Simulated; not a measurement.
# Sn-119 Mössbauer parameters in SnS at a changed volume

Cell: a structure deposited in the COD, relaxed with PBE at fixed cell and then changed (volume scaled by 0.98, ions relaxed).

```xyz
2
Lattice="0.0000 2.8805 2.8805 2.8805 0.0000 2.8805 2.8805 2.8805 0.0000" Properties=species:S:1:pos:R:3 pbc="T T T"
Sn    2.8805    2.8805    2.8805
S     0.0000    0.0000    0.0000
```

Atoms are numbered from 1 in the order listed; like atoms form one site, named after its first atom.

All values are calculated (DFT, PBE, plane waves and PAW, scalar-relativistic, 420 eV cutoff, Γ-centred 13×13×13 k-points, Fermi–Dirac smearing 0.02 eV), not measured.

Isomer shifts (against SnO₂) follow from the electron density at the nucleus, δ = α(ρ − ρ₀), with α = 0.099 mm s⁻¹ a₀³ and ρ₀ = 183191.44 a₀⁻³ from a line fitted to 8 measured compounds at this level of theory (rms miss 0.12 mm/s). ΔE_Q = ½eQV_zz(1 + η²/3)^½ with Q = -0.132 b for the 23.9 keV state.

Question: Where do the absorption lines lie?

Answer: Sn (1 atom a cell): δ = 3.75, |ΔE_Q| = 0.00 mm/s, a single line at 3.75 mm/s.

Shifts outside the range of the fitted compounds (-0.5 to 3.2 mm/s for Sn) are extrapolations.

Cost: the run behind this (2 atoms in its input) took 4.3 s (wall time) on one thread of Intel Xeon Platinum 8488C (Sapphire Rapids), with a peak memory of 0.47 GiB. Launch command: `dft run input.yaml --threads 1 --pin off --max-ram 3072MiB --backend cpu --events-out ev --progress --plain --runs-dir out`. The host was shared, so the time is rough. The program was a development build.
